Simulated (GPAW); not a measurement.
The system is BaCu.

```
Ba Cu
1.0
     0.00000    2.98757    2.98757
     2.98757    0.00000    2.98757
     2.98757    2.98757    0.00000
Ba Cu
1 1
Direct
  0.00000 0.00000 0.00000
  0.50000 0.50000 0.50000
```

The cell was built by a generator and needn't be a form met in nature.

- Program: GPAW 26.7.0
- Task: relaxation of cell and atoms
- Functional: r2SCAN
- Potentials or basis: GPAW PAW data sets (gpaw-data 1.2.1)
- Cutoff: 600 eV
- Basis: pw
- k mesh: 8 × 8 × 8
- Occupations: fermi-dirac, width 0.05 eV
- Spin: no spin polarisation

At the start: pressure 11.5 GPa; volume 26.67 Å³/atom.

**Question.** Where does the relaxation end?

**Answer.** Over 5 steps the energy falls by 268.9 meV/atom and the volume is 36.08 Å³/atom (+35.3 %); space group Fm-3m (No. 225, to 0.05 Å).

The path:
| step | energy change (eV) | largest force (eV/Å) | pressure (GPa) | volume (Å³) |
| --- | --- | --- | --- | --- |
| 1 | 0.0000 | 0.0000 | 11.48 | 53.33 |
| 2 | -0.1440 | 0.0000 | 9.22 | 55.56 |
| 3 | -0.5229 | 0.0000 | 1.26 | 68.48 |
| 4 | -0.5371 | 0.0000 | 0.23 | 71.45 |
| 5 | -0.5378 | 0.0000 | 0.01 | 72.15 |

Final structure:
```
Ba Cu
1.0
     0.00000    3.30428    3.30428
     3.30428    0.00000    3.30428
     3.30428    3.30428    0.00000
Ba Cu
1 1
Direct
  0.00000 0.00000 0.00000
  0.50000 0.50000 0.50000
```

Caveat: with these Cu and Au data sets, volumes or pressures lay over 1.5 % or 2 GPa off other programs in two to four cells of ten; the real-space grid changes only in steps as the cell moves; the volume moved by over 15 % at a fixed basis, so the end points are rough; the PAW data sets were made with another functional, which shifts forces and pressure a little.

Timing: the r2SCAN cell relaxation behind this (2 atoms in its input) took 9.1 min (wall time) on one thread of Arm Neoverse V2. The host was shared with other jobs.
